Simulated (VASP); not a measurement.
# Rb2S in VASP: one cell, several levels of theory

Rb2S in the antifluorite structure, under -4.3 % biaxial strain in x and y, z held is computed at one geometry. Runs: PBE, r2SCAN.

The runs shown are made with VASP 6.6.1. PAW datasets, plane waves. Spin-unpolarised throughout; all numbers are computed.

### 1 Starting point

The cell comes from an earlier relaxation with r2SCAN in another program, then strained, with the atoms relaxed again.

It is tetragonal, I4/mmm (No. 139); conventional cell a = 5.257 Å, c = 7.769 Å, 35.78 Å³ an atom. Near S stand 8 Rb at 3.27 Å; near Rb stand 4 S at 3.27 Å and 4 Rb at 3.72 Å.

The structure in full:

```cif
data_structure
_symmetry_space_group_name_H-M 'P 1'
_symmetry_Int_Tables_number 1
_cell_length_a 5.3764
_cell_length_b 5.3764
_cell_length_c 5.2567
_cell_angle_alpha 60.734
_cell_angle_beta 60.734
_cell_angle_gamma 58.533
_cell_volume 107.34
loop_
_atom_site_label
_atom_site_type_symbol
_atom_site_fract_x
_atom_site_fract_y
_atom_site_fract_z
_atom_site_occupancy
S1 S 0.00000 0.00000 0.00000 1
Rb1 Rb 0.25000 0.25000 0.25000 1
Rb2 Rb 0.75000 0.75000 0.75000 1
```

### 2 PBE

Input file INCAR:

```
ENCUT = 520.000000
SIGMA = 0.020000
EDIFF = 1.00e-07
GGA = PE
PREC = Accurate
IBRION = -1
ISIF = 2
ISMEAR = -1
NBANDS = 19
NELM = 120
NSW = 0
LASPH = .TRUE.
LCHARG = .FALSE.
LWAVE = .FALSE.
LREAL = .FALSE.
```

Input file KPOINTS:

```
KPOINTS created by Atomic Simulation Environment
0
Gamma
6 6 6
0 0 0
```

Input file KPOINTS_OPT:

```
special points
6
Reciprocal
0.0000000000 0.0000000000 0.0000000000 1
0.5000000000 0.0000000000 0.5000000000 1
0.6250000000 0.2500000000 0.6250000000 1
0.3750000000 0.3750000000 0.7500000000 1
0.5000000000 0.5000000000 0.5000000000 1
0.5000000000 0.2500000000 0.7500000000 1
```

Input file POSCAR:

```
S  Rb
 1.0000000000000000
     0.0000000000000000    3.7170579633999998    3.8844790087000001
     3.7170579633999998    0.0000000000000000    3.8844790087000001
     3.7170579633999998    3.7170579633999998    0.0000000000000000
 S   Rb
   1   2
Cartesian
  0.0000000000000000  0.0000000000000000  0.0000000000000000
  1.8585289817000004  1.8585289817000004  1.9422395043500000
  5.5755869451000004  5.5755869451000004  5.8267185130500012
```

Potentials: the recommended PBE PAW datasets, 24 valence electrons in the neutral cell.

The run is started by

```bash
$ mpirun -np 1 vasp_std
```

Printed to the terminal (iteration lines stand in OSZICAR):

```text
POSCAR found type information on POSCAR S Rb
 POSCAR found :  2 types and       3 ions
 LDA part: xc-table for (Slater+PW92), standard interpolation
 POSCAR, INCAR and KPOINTS ok, starting setup
 FFT: planning ... GRIDC
 FFT: planning ... GRID_SOFT
 FFT: planning ... GRID
 WAVECAR not read
 entering main loop
 Start KPOINTS_OPT (optional k-point list driver)
k-point batch [1-6\6]
```

OSZICAR:

```text
N       E                     dE             d eps       ncg     rms          rms(c)
DAV:   1     0.127665550798E+03    0.12767E+03   -0.10392E+04  1140   0.106E+03
DAV:   2    -0.167117456724E+01   -0.12934E+03   -0.12653E+03  1549   0.212E+02
DAV:   3    -0.103617889428E+02   -0.86906E+01   -0.86704E+01  1726   0.528E+01
DAV:   4    -0.106164885726E+02   -0.25470E+00   -0.25459E+00  1709   0.709E+00
DAV:   5    -0.106224059809E+02   -0.59174E-02   -0.59172E-02  1602   0.978E-01    0.551E+00
DAV:   6    -0.902844452213E+01    0.15940E+01   -0.40139E+00  1236   0.644E+00    0.488E+00
DAV:   7    -0.890668373942E+01    0.12176E+00   -0.10021E+00  1429   0.366E+00    0.278E+00
DAV:   8    -0.892239929676E+01   -0.15716E-01   -0.16750E-01  1316   0.160E+00    0.632E-01
DAV:   9    -0.892065568350E+01    0.17436E-02   -0.38135E-02  1281   0.788E-01    0.374E-01
DAV:  10    -0.892639476729E+01   -0.57391E-02   -0.19316E-02  1254   0.494E-01    0.280E-01
DAV:  11    -0.892600942652E+01    0.38534E-03   -0.91213E-03  1342   0.327E-01    0.573E-02
DAV:  12    -0.892634633260E+01   -0.33691E-03   -0.63140E-04  1250   0.109E-01    0.448E-02
DAV:  13    -0.892635482794E+01   -0.84953E-05   -0.27796E-04  1396   0.549E-02    0.116E-02
DAV:  14    -0.892635543645E+01   -0.60851E-06   -0.15467E-05  1349   0.191E-02    0.151E-02
DAV:  15    -0.892635636154E+01   -0.92509E-06   -0.64199E-06  1356   0.105E-02    0.203E-03
DAV:  16    -0.892635616271E+01    0.19883E-06   -0.12486E-06  1482   0.454E-03    0.267E-03
DAV:  17    -0.892635621553E+01   -0.52824E-07   -0.18976E-07  1066   0.212E-03
   1 F= -.89263562E+01 E0= -.89263562E+01  d E =-.472015E-12
       N       E                     dE             ncg
DAV:   1     0.595759948154E+03   -0.40746E+04      228
DAV:   2    -0.122683612201E+03   -0.71844E+03      262
DAV:   3    -0.185759241591E+03   -0.63076E+02      381
DAV:   4    -0.187345513832E+03   -0.15863E+01      349
DAV:   5    -0.187385708606E+03   -0.40195E-01      332
DAV:   6    -0.187386638332E+03   -0.92973E-03      333
DAV:   7    -0.187386647188E+03   -0.88561E-05      349
DAV:   8    -0.187386647346E+03   -0.15747E-06      306
DAV:   9    -0.187386647352E+03   -0.63067E-08      253
```

The lines after F= are the extra pass for the points of KPOINTS_OPT, at fixed density; their E is not a total energy.

OUTCAR, selected sections:

```text
k-points           NKPTS =     30   k-points in BZ     NKDIM =     30   number of bands    NBANDS=     19

   NELECT =      24.0000    total number of electrons

   dimension x,y,z NGX =    40 NGY =   40 NGZ =   40
   dimension x,y,z NGXF=    80 NGYF=   80 NGZF=   80

  energy-cutoff  :      520.00
  volume of cell :      107.34
      direct lattice vectors                 reciprocal lattice vectors
     0.000000000  3.717057963  3.884479009    -0.134514986  0.134514986  0.128717390
     3.717057963  0.000000000  3.884479009     0.134514986 -0.134514986  0.128717390
     3.717057963  3.717057963  0.000000000     0.134514986  0.134514986 -0.128717390

 k-points in reciprocal lattice and weights: KPOINTS created by Atomic Simulation Env
   0.00000000  0.00000000  0.00000000       0.005
   0.16666667  0.00000000  0.00000000       0.037
   0.33333333  0.00000000  0.00000000       0.037
   0.50000000  0.00000000  0.00000000       0.019
   0.16666667  0.16666667  0.00000000       0.009
   0.33333333  0.16666667  0.00000000       0.037
   0.50000000  0.16666667  0.00000000       0.037
  -0.33333333  0.16666667  0.00000000       0.037
[... 22 more k-points ...]

 E-fermi :   0.8647

 k-point     1 :       0.0000    0.0000    0.0000
  band No.  band energies     occupation
      1     -25.8197      2.00000
      2     -25.6564      2.00000
      3     -10.1774      2.00000
      4     -10.1774      2.00000
      5     -10.0113      2.00000
      6      -9.7020      2.00000
      7      -9.6223      2.00000
      8      -9.6223      2.00000
      9      -9.4053      2.00000
     10      -0.1765      2.00000
     11      -0.1394      2.00000
     12      -0.1394      2.00000
     13       2.5441      0.00000
     14       4.9327      0.00000
     15       5.0860      0.00000
     16       6.9250      0.00000
     17       7.4248      0.00000
     18       7.4248      0.00000
     19       9.2706      0.00000

 k-point     2 :       0.1667    0.0000    0.0000
  band No.  band energies     occupation
      1     -25.8083      2.00000
      2     -25.6669      2.00000
      3     -10.1762      2.00000
      4     -10.1465      2.00000
      5     -10.0195      2.00000
      6      -9.9400      2.00000
      7      -9.7056      2.00000
      8      -9.6663      2.00000
      9      -9.0821      2.00000
     10      -0.2367      2.00000
     11      -0.1003      2.00000
     12      -0.0730      2.00000
     13       3.1069      0.00000
     14       5.0645      0.00000
     15       5.2313      0.00000
     16       6.5951      0.00000
     17       7.3077      0.00000
     18       7.4911      0.00000
     19       8.7411      0.00000

 k-point     3 :       0.3333    0.0000    0.0000
  band No.  band energies     occupation
      1     -25.7774      2.00000
      2     -25.6958      2.00000
      3     -10.3710      2.00000
      4     -10.0581      2.00000
      5     -10.0283      2.00000
      6      -9.9440      2.00000
      7      -9.7922      2.00000
      8      -9.7808      2.00000
      9      -8.8042      2.00000
     10      -0.2454      2.00000
     11       0.0294      2.00000
     12       0.0669      2.00000
     13       4.1033      0.00000
     14       5.4175      0.00000
     15       5.6173      0.00000
     16       6.0102      0.00000
     17       7.5029      0.00000
     18       7.5232      0.00000
     19       7.6932      0.00000

 k-point     4 :       0.5000    0.0000    0.0000
  band No.  band energies     occupation
      1     -25.7363      2.00000
      2     -25.7360      2.00000
      3     -10.4828      2.00000
      4      -9.9736      2.00000
      5      -9.9375      2.00000
      6      -9.9144      2.00000
      7      -9.8995      2.00000
      8      -9.8833      2.00000
      9      -8.7114      2.00000
     10      -0.1942      2.00000
     11       0.0971      2.00000
     12       0.1406      2.00000
     13       4.5885      0.00000
     14       5.4824      0.00000
     15       5.7224      0.00000
     16       5.9083      0.00000
     17       7.5379      0.00000
     18       7.6547      0.00000
     19       7.7913      0.00000

 k-point     5 :       0.1667    0.1667    0.0000
  band No.  band energies     occupation
      1     -25.8093      2.00000
      2     -25.6654      2.00000
      3     -10.2066      2.00000
      4     -10.2066      2.00000
      5     -10.1477      2.00000
      6      -9.8951      2.00000
      7      -9.6065      2.00000
      8      -9.6065      2.00000
      9      -9.0527      2.00000
     10      -0.3578      2.00000
     11      -0.0131      2.00000
     12      -0.0131      2.00000
     13       3.2461      0.00000
     14       4.7911      0.00000
     15       5.2804      0.00000
     16       6.8981      0.00000
     17       7.2734      0.00000
     18       7.2734      0.00000
     19       7.8342      0.00000

 k-point     6 :       0.3333    0.1667    0.0000
  band No.  band energies     occupation
      1     -25.7905      2.00000
      2     -25.6826      2.00000
      3     -10.4400      2.00000
      4     -10.1952      2.00000
      5     -10.1676      2.00000
      6      -9.7926      2.00000
      7      -9.6760      2.00000
      8      -9.6372      2.00000
      9      -8.8312      2.00000
     10      -0.3777      2.00000
     11       0.0753      2.00000
     12       0.1193      2.00000
     13       3.9772      0.00000
     14       4.7746      0.00000
     15       5.6101      0.00000
     16       6.6785      0.00000
     17       6.9699      0.00000
     18       7.1819      0.00000
     19       7.8925      0.00000

 k-point     7 :       0.5000    0.1667    0.0000
  band No.  band energies     occupation
      1     -25.7574      2.00000
      2     -25.7144      2.00000
      3     -10.5879      2.00000
      4     -10.1163      2.00000
      5     -10.1091      2.00000
      6      -9.8082      2.00000
      7      -9.7423      2.00000
      8      -9.7036      2.00000
      9      -8.7091      2.00000
     10      -0.2078      2.00000
     11       0.0701      2.00000
     12       0.1943      2.00000
     13       4.1488      0.00000
     14       5.4347      0.00000
     15       6.0206      0.00000
     16       6.0720      0.00000
     17       7.0244      0.00000
     18       7.4953      0.00000
     19       8.0582      0.00000

[... the tables of k-points 8 to 30 left out ...]

  Total        1.7402245      1.7402245      1.1318873      0.0000000      0.0000000      0.0000000
  in kB       25.9749316     25.9749316     16.8947724      0.0000000      0.0000000      0.0000000
  external PRESSURE =      22.9482119 kB  Pullay stress =       0.0000000 kB

 POSITION                                       TOTAL-FORCE (eV/Angst)
 -----------------------------------------------------------------------------------
      0.00000      0.00000      0.00000         0.000000     -0.000000      0.000000
      1.85853      1.85853      1.94224         0.000000      0.000000     -0.000000
      5.57559      5.57559      5.82672        -0.000000     -0.000000      0.000000
 -----------------------------------------------------------------------------------
    total drift:                               -0.000000     -0.000000      0.000000

  FREE ENERGIE OF THE ION-ELECTRON SYSTEM (eV)
  ---------------------------------------------------
  free  energy   TOTEN  =        -8.9263562155 eV

  energy  without entropy=       -8.9263562155  energy(sigma->0) =       -8.92635622
```

Run time: 35 s. Hardware: 1 MPI rank of Intel Xeon 6975P-C, shared host; peak memory 0.26 GiB.

The levels at the points of KPOINTS_OPT are read from vasprun.xml.

Levels at the named points, in eV from the top of band v (v: the last filled band by count, c: the next):

| point | v−1 | v | c | c+1 |
| --- | --- | --- | --- | --- |
| Γ | -0.50 | -0.50 | 2.19 | 4.57 |
| X | -0.06 | -0.01 | 3.26 | 4.84 |
| U | -0.21 | -0.10 | 3.38 | 5.01 |
| K | -0.19 | -0.06 | 3.34 | 5.17 |
| L | -0.26 | -0.22 | 4.23 | 5.12 |
| W | -0.43 | -0.02 | 3.38 | 5.13 |

The PBE gap is 2.19 eV and indirect ((0.50, 0.50, 0.00) to Γ), with 2.68 eV as the least direct one. The pressure is 2.29 GPa; the forces vanish within 0.01 eV/Å.

(Continued in part 2 of 2.)
